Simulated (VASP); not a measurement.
# Ga3Sb (P1) in VASP: band structure with PBE

Aim: the band structure of Ga3Sb with PBE.

All numbers are computed with VASP 6.6.1; they aren't measurements. Logs are shortened: lines on timing, memory, paths and dates and some standing lists are left out, and cuts for length are marked.

## (1) The crystal as given

The typed cell holds 8 atoms: a = 4.067 Å, b = 5.069 Å, c = 8.621 Å, α = 90.89°, β = 91.63°, γ = 93.30°.

The cell was built by a generator and needn't be a form met in nature.

## (2) Band structure, PBE

POSCAR

```
Ga3Sb
1.0
    4.0665790000      0.0000000000      0.0000000000
   -0.2914360000      5.0602630000      0.0000000000
   -0.2450110000     -0.1486870000      8.6166280000
Ga Sb
6 2
Direct
    0.0212400000      0.5102420000      0.2541380000
    0.0235190000      0.5118890000      0.7530760000
    0.4988770000      0.4855990000      0.0067220000
    0.5001400000      0.4861140000      0.5057890000
    0.0000490000      0.9116550000      0.0025900000
    0.0007100000      0.9141410000      0.5029940000
    0.5104840000      0.0573090000      0.2527900000
    0.5123140000      0.0602690000      0.7532670000
```

INCAR.step1

```
SYSTEM = Ga3Sb
  PREC = Accurate
  ENCUT = 520
  EDIFF = 1E-7
  ISMEAR = 0
  SIGMA = 0.1
  LREAL = .False.
  LASPH = .True.
  NELM = 60
  ALGO = Fast
  ISIF = 2
  LWAVE = .False.
  LCHARG = .True.
  GGA = PE
  KPAR = 4
```

KPOINTS.step1

```
Automatic mesh
0
Gamma
  8 6 4
  0 0 0
```

INCAR.step2

```
SYSTEM = Ga3Sb
  PREC = Accurate
  ENCUT = 520
  EDIFF = 1E-7
  ISMEAR = 0
  SIGMA = 0.05
  LREAL = .False.
  LASPH = .True.
  NELM = 60
  ALGO = Fast
  ISIF = 2
  LWAVE = .False.
  LCHARG = .False.
  GGA = PE
  KPAR = 4
  ICHARG = 11
```

KPOINTS.step2

```
path XGY,LGZ,NGM,RG
15
line-mode
reciprocal
 0.0000000000  0.0000000000 -0.5000000000  X
 0.0000000000  0.0000000000  0.0000000000  G

 0.0000000000  0.0000000000  0.0000000000  G
 0.0000000000  0.5000000000  0.0000000000  Y

 0.0000000000  0.5000000000 -0.5000000000  L
 0.0000000000  0.0000000000  0.0000000000  G

 0.0000000000  0.0000000000  0.0000000000  G
 0.5000000000 -0.5000000000  0.0000000000  Z

 0.5000000000 -0.5000000000 -0.5000000000  N
 0.0000000000  0.0000000000  0.0000000000  G

 0.0000000000  0.0000000000  0.0000000000  G
 0.5000000000  0.0000000000  0.0000000000  M

 0.5000000000  0.0000000000 -0.5000000000  R
 0.0000000000  0.0000000000  0.0000000000  G
```

Potentials or basis: VASP PAW PBE potentials, release 64 (Ga_d, Sb).

On the command line:

```bash
$ cat potpaw_PBE.64/Ga_d/POTCAR potpaw_PBE.64/Sb/POTCAR > POTCAR
$ cp INCAR.step1 INCAR
$ cp KPOINTS.step1 KPOINTS
$ mpirun -np 4 vasp_std > vasp.out
$ cp INCAR.step2 INCAR
$ cp KPOINTS.step2 KPOINTS
$ mpirun -np 4 vasp_std > vasp.out
```

OUTCAR:

```text
SYSTEM = Ga3Sb
   PREC = Accurate
   ENCUT = 520
   EDIFF = 1E-7
   ISMEAR = 0
   LREAL = .False.
   LASPH = .True.
   NELM = 60
   ISIF = 2
   GGA = PE
   ICHARG = 11

 ion  position               nearest neighbor table
   1  0.021  0.510  0.254-   4 2.88   7 3.01   7 3.12   7 3.32
   2  0.024  0.512  0.753-   3 2.89   8 3.00   8 3.12   8 3.32
   3  0.499  0.486  0.007-   5 2.88   2 2.89   8 3.05   7 3.06
   4  0.500  0.486  0.506-   1 2.88   6 2.89   7 3.06   8 3.06
   5  0.000  0.912  0.003-   3 2.88   7 3.00   8 3.02   7 3.09   8 3.11
   6  0.001  0.914  0.503-   4 2.89   8 3.01   7 3.02   8 3.08   7 3.10
   7  0.510  0.057  0.253-   5 3.00   1 3.01   6 3.02   4 3.06   3 3.06   5 3.09   6 3.10   1 3.12
                             1 3.32
   8  0.512  0.060  0.753-   2 3.00   6 3.01   5 3.02   3 3.05   4 3.06   6 3.08   5 3.11   2 3.12
                             2 3.32

  LATTYP: Found a triclinic cell.
 ALAT       =     4.0665790000
 B/A-ratio  =     1.6422194328
 C/A-ratio  =     2.1200603614
 COS(alpha) =     0.0054774374
 COS(beta)  =     0.0284189575
 COS(gamma) =     0.6525718267

  Lattice vectors:

 A1 = (   4.0665790000,   0.0000000000,   0.0000000000)
 A2 = (   4.3580150000,  -5.0602630000,   0.0000000000)
 A3 = (   0.2450110000,   0.1486870000,  -8.6166280000)

Analysis of symmetry for initial positions (statically):
=====================================================================
 Subroutine PRICEL returns:
 Original cell was already a primitive cell.

 Routine SETGRP: Setting up the symmetry group for a
 triclinic supercell.

 Subroutine GETGRP returns: Found  1 space group operations
 (whereof  1 operations were pure point group operations)
 out of a pool of  2 trial point group operations.

The static configuration has the point symmetry C_1 .

Analysis of symmetry for dynamics (positions and initial velocities):
=====================================================================
 Subroutine PRICEL returns:
 Original cell was already a primitive cell.

 Routine SETGRP: Setting up the symmetry group for a
 triclinic supercell.

 Subroutine GETGRP returns: Found  1 space group operations
 (whereof  1 operations were pure point group operations)
 out of a pool of  2 trial point group operations.

The dynamic configuration has the point symmetry C_1 .

 Subroutine INISYM returns: Found  1 space group operations
 (whereof  1 operations are pure point group operations),
 and found     1 'primitive' translations

----------------------------------------------------------------------------------------

                                     Primitive cell

  volume of cell :     177.3126

  direct lattice vectors                    reciprocal lattice vectors
     4.066579000  0.000000000  0.000000000     0.245906940  0.014162532  0.007236670
    -0.291436000  5.060263000  0.000000000     0.000000000  0.197618187  0.003410064
    -0.245011000 -0.148687000  8.616628000     0.000000000  0.000000000  0.116054679

  length of vectors
     4.066579000  5.068648397  8.621392945     0.246420718  0.197647607  0.116054679

  position of ions in fractional coordinates (direct lattice)
     0.021240000  0.510242000  0.254138000
     0.023519000  0.511889000  0.753076000
     0.498877000  0.485599000  0.006722000
     0.500140000  0.486114000  0.505789000
     0.000049000  0.911655000  0.002590000
     0.000710000  0.914141000  0.502994000
     0.510484000  0.057309000  0.252790000
     0.512314000  0.060269000  0.753267000

  ion indices of the primitive-cell ions
   primitive index   ion index
                 1           1
                 2           2
                 3           3
                 4           4
                 5           5
                 6           6
                 7           7
                 8           8

----------------------------------------------------------------------------------------

 KPOINTS: path XGY,LGZ,NGM,RG

Interpolating k-points between supplied coordinates.

 Line segments in fractional coordinates (reciprocal lattice):
    0.000000  0.000000 -0.500000  ...  0.000000  0.000000  0.000000
    0.000000  0.000000  0.000000  ...  0.000000  0.500000  0.000000
    0.000000  0.500000 -0.500000  ...  0.000000  0.000000  0.000000
    0.000000  0.000000  0.000000  ...  0.500000 -0.500000  0.000000
    0.500000 -0.500000 -0.500000  ...  0.000000  0.000000  0.000000
    0.000000  0.000000  0.000000  ...  0.500000  0.000000  0.000000
    0.500000  0.000000 -0.500000  ...  0.000000  0.000000  0.000000

 Generated    15 points on each line segment, for a total of    105 k-points:

 Following reciprocal coordinates:
            Coordinates               Weight
  0.000000  0.000000 -0.500000      0.009524
  0.000000  0.000000 -0.464286      0.009524
  0.000000  0.000000 -0.428571      0.009524
  0.000000  0.000000 -0.392857      0.009524
  0.000000  0.000000 -0.357143      0.009524
  0.000000  0.000000 -0.321429      0.009524
[... 16 lines left out ...]
  0.000000  0.250000  0.000000      0.009524
  0.000000  0.285714  0.000000      0.009524
 [... further k-points ...]
   k-points           NKPTS =    105   k-points in BZ     NKDIM =    105   number of bands    NBANDS=     52
   number of dos      NEDOS =    301   number of ions     NIONS =      8
   total plane-waves  NPLWV =  76800
   dimension x,y,z NGX =    30 NGY =   40 NGZ =   64
   dimension x,y,z NGXF=    60 NGYF=   80 NGZF=  128
   ions per type =               6   2
   NGX,Y,Z   is equivalent  to a cutoff of  12.26, 13.12, 12.34 a.u.
   NGXF,Y,Z  is equivalent  to a cutoff of  24.53, 26.24, 24.68 a.u.
 SYSTEM =  Ga3Sb
   PREC   = accura    normal or accurate (medium, high low for compatibility)
   ISTART =      0    job   : 0-new  1-cont  2-samecut
   ICHARG =     11    charge: 1-file 2-atom 10-const
   ISPIN  =      1    spin polarized calculation?
   LNONCOLLINEAR =      F non collinear calculations
   LSORBIT =      F    spin-orbit coupling
   LASPH  =      T    aspherical Exc in radial PAW
   ENCUT  =  520.0 eV  38.22 Ry    6.18 a.u.   7.56  9.42 16.03*2*pi/ulx,y,z
   NELM   =     60;   NELMIN=  2; NELMDL=  0     # of ELM steps
   EDIFF  = 0.1E-06   stopping-criterion for ELM
   LREAL  =      F    real-space projection
   EDIFFG = 0.1E-05   stopping-criterion for IOM
   NSW    =      0    number of steps for IOM
   IBRION =     -1    ionic relax: 0-MD 1-quasi-New 2-CG
   NFREE  =      0    steps in history (QN), initial steepest desc. (CG)
   ISIF   =      2    stress and relaxation
   ISYM   =      2    0-nonsym 1-usesym 2-fastsym
   POTIM  = 0.5000    time-step for ionic-motion
   TEBEG  =    0.0;   TEEND  =   0.0 temperature during run
   PSTRESS=    0.0 pullay stress
   NELECT =      88.0000    total number of electrons
   NUPDOWN=      -1.0000    fix difference up-down
   EMIN   =  10.00;   EMAX   =-10.00  energy-range for DOS
   EFERMI =   0.00;   METHOD = LEGACY
   ISMEAR =     0;   SIGMA  =   0.05  broadening in eV -4-tet -1-fermi 0-gaus
   EFERMI_NEDOS =   21; number of points for ismear=-14 and -15
   IALGO  =     68    algorithm
   IMIX   =      4    mixing-type and parameters
     AMIX     =   0.40;   BMIX     =  1.00
     AMIX_MAG =   1.60;   BMIX_MAG =  1.00
  volume/ion in A,a.u.               =      22.16       149.57
  Fermi-wavevector in a.u.,A,eV,Ry     =   1.296152  2.449372 22.857914  1.680009
  Thomas-Fermi vector in A             =   2.427626
   LORBIT       =      0    0 simple, 1 ext, 2 COOP (PROOUT), +10 PAW based schemes
   GGA     = PE    functional components
   LHFCALC =     F    Hartree Fock is set to
   AEXX    =    0.0000 exact exchange contribution
   IVDW    =     0    specifies the selected vdW correction
   LEPSILON=     F    determine dielectric tensor
   LRPA    =     F    only Hartree local field effects (RPA)
 non-spin polarized calculation
 RMM-DIIS sequential band-by-band and
 Gauss-broadening in eV      SIGMA  =   0.05
  energy-cutoff  :      520.00
  volume of cell :      177.31
 maximum number of plane-waves:      4803

 number of electron      88.0000032 magnetization

 Free energy of the ion-electron system (eV)
  ---------------------------------------------------
  ext. energy  EPLUGINS =         0.00000000
  ---------------------------------------------------
  free energy    TOTEN  =       -22.47401674 eV

  energy without entropy =      -22.46981647  energy(sigma->0) =      -22.47191660

 E-fermi :   5.9554     XC(G=0): -10.4418

 val. band max:        5.9428104961   @ k =   0.0000   0.4286   0.0000
 cond. band min:       5.9571177196   @ k =   0.0000   0.3929   0.0000
 fundamental gap:      0.0143072234
 Fermi energy:         5.9553937939

 k-point     1 :       0.0000    0.0000   -0.5000
  band No.  band energies     occupation
      1      -9.0850      2.00000
      2      -9.0835      2.00000
      3      -9.0609      2.00000
      4      -9.0600      2.00000
      5      -9.0509      2.00000
      6      -9.0502      2.00000
[... 44 lines left out ...]
     51       9.2095      0.00000
     52       9.2171      0.00000

 k-point     2 :       0.0000    0.0000   -0.4643
  band No.  band energies     occupation
      1      -9.0888      2.00000
      2      -9.0797      2.00000
      3      -9.0642      2.00000
      4      -9.0564      2.00000
      5      -9.0527      2.00000
      6      -9.0481      2.00000
[... 44 lines left out ...]
     51       9.2123      0.00000
     52       9.3313      0.00000

 k-point     3 :       0.0000    0.0000   -0.4286
  band No.  band energies     occupation
      1      -9.0932      2.00000
      2      -9.0754      2.00000
      3      -9.0678      2.00000
      4      -9.0546      2.00000
      5      -9.0523      2.00000
      6      -9.0453      2.00000
[... 44 lines left out ...]
     51       9.2481      0.00000
     52       9.3113      0.00000
[... 1046 lines left out ...]
 k-point    23 :       0.0000    0.2500    0.0000
  band No.  band energies     occupation
      1      -9.1207      2.00000
      2      -9.0785      2.00000
      3      -9.0539      2.00000
      4      -9.0450      2.00000
      5      -9.0390      2.00000
      6      -9.0372      2.00000
[... 44 lines left out ...]
     51       8.8685      0.00000
     52       8.9204      0.00000

 k-point    24 :       0.0000    0.2857    0.0000
  band No.  band energies     occupation
      1      -9.1204      2.00000
      2      -9.0760      2.00000
      3      -9.0509      2.00000
      4      -9.0415      2.00000
      5      -9.0368      2.00000
      6      -9.0359      2.00000
[... 44 lines left out ...]
     51       8.7935      0.00000
     52       8.9294      0.00000

 [... further k-points ...]

------------------------ aborting loop because EDIFF is reached ----------------------------------------

  FORCE on cell =-STRESS in cart. coord.  units (eV):
  Direction    XX          YY          ZZ          XY          YZ          ZX
  --------------------------------------------------------------------------------------
  -------------------------------------------------------------------------------------
  Total        3.3289392      8.2470311      7.5592112     -1.9529551      0.7786148      0.2684262
  in kB       30.0799281     74.5192663     68.3042011    -17.6466878      7.0354775      2.4254695
  external PRESSURE =      57.6344652 kB  Pullay stress =       0.0000000 kB

 VOLUME and BASIS-vectors are now :
 -----------------------------------------------------------------------------
  energy-cutoff  :      520.00
  volume of cell :      177.31
      direct lattice vectors                 reciprocal lattice vectors
     4.066579000  0.000000000  0.000000000     0.245906940  0.014162532  0.007236670
    -0.291436000  5.060263000  0.000000000     0.000000000  0.197618187  0.003410064
    -0.245011000 -0.148687000  8.616628000     0.000000000  0.000000000  0.116054679

 POSITION                                       TOTAL-FORCE (eV/Angst)
 -----------------------------------------------------------------------------------
     -0.12460      2.54417      2.18981        -0.043980      0.124274     -0.014589
     -0.23805      2.47832      6.48898        -0.045268      0.121783     -0.002816
      1.88555      2.45626      0.05792         0.088303     -0.554327     -0.004812
      1.76826      2.38466      4.35820         0.091720     -0.546770      0.005827
     -0.26612      4.61283      0.02232        -0.008979      0.356217      0.026777
     -0.38677      4.55101      4.33411        -0.009648      0.349339      0.032903
      1.99729      0.25241      2.17820        -0.031721      0.066564     -0.021215
      1.88124      0.19298      6.49062        -0.040426      0.082919     -0.022076
 -----------------------------------------------------------------------------------
    total drift:                                0.003869      0.020311      0.003476

  FREE ENERGIE OF THE ION-ELECTRON SYSTEM (eV)
  ---------------------------------------------------
  free  energy   TOTEN  =       -22.4740167428 eV

  energy  without entropy=      -22.4698164656  energy(sigma->0) =      -22.47191660
```

Wall time 9 min (4 MPI ranks of Intel Xeon Platinum 8488C (Sapphire Rapids), shared host); peak memory 0.74 GiB.

Results:

```
Band gap along the path : none (metal or under the smearing width)
```

Levels at the corners of the path, in eV from the Fermi level:
```
point  band 42  band 43  band 44  band 45  band 46  band 47
    X    -1.50     0.12     0.15     1.12     1.14     1.58
    Γ    -1.92    -1.38    -0.47     0.86     1.95     1.98
    Γ    -1.92    -1.38    -0.47     0.86     1.95     1.98
    Y     0.11     0.14     0.52     1.23     1.38     1.61
    L    -0.07     0.53     0.53     0.86     0.87     2.23
    Γ    -1.92    -1.38    -0.47     0.86     1.95     1.98
    Γ    -1.92    -1.38    -0.47     0.86     1.95     1.98
    Z    -3.08    -0.35     0.50     0.76     0.92     1.29
    N    -2.43    -2.01    -2.00    -1.17    -1.16     3.53
    Γ    -1.92    -1.38    -0.47     0.86     1.95     1.98
    Γ    -1.92    -1.38    -0.47     0.86     1.95     1.98
    M    -1.15    -1.03    -0.96    -0.52    -0.13     0.29
    R    -2.13    -1.40    -1.36    -0.49    -0.46     1.19
    Γ    -1.92    -1.38    -0.47     0.86     1.95     1.98
```

Caveat: the log is that of the step along the path at fixed density, whose energy, stress, charges and moments have no meaning; spin-orbit coupling is left out, which moves the levels of the heavy elements.
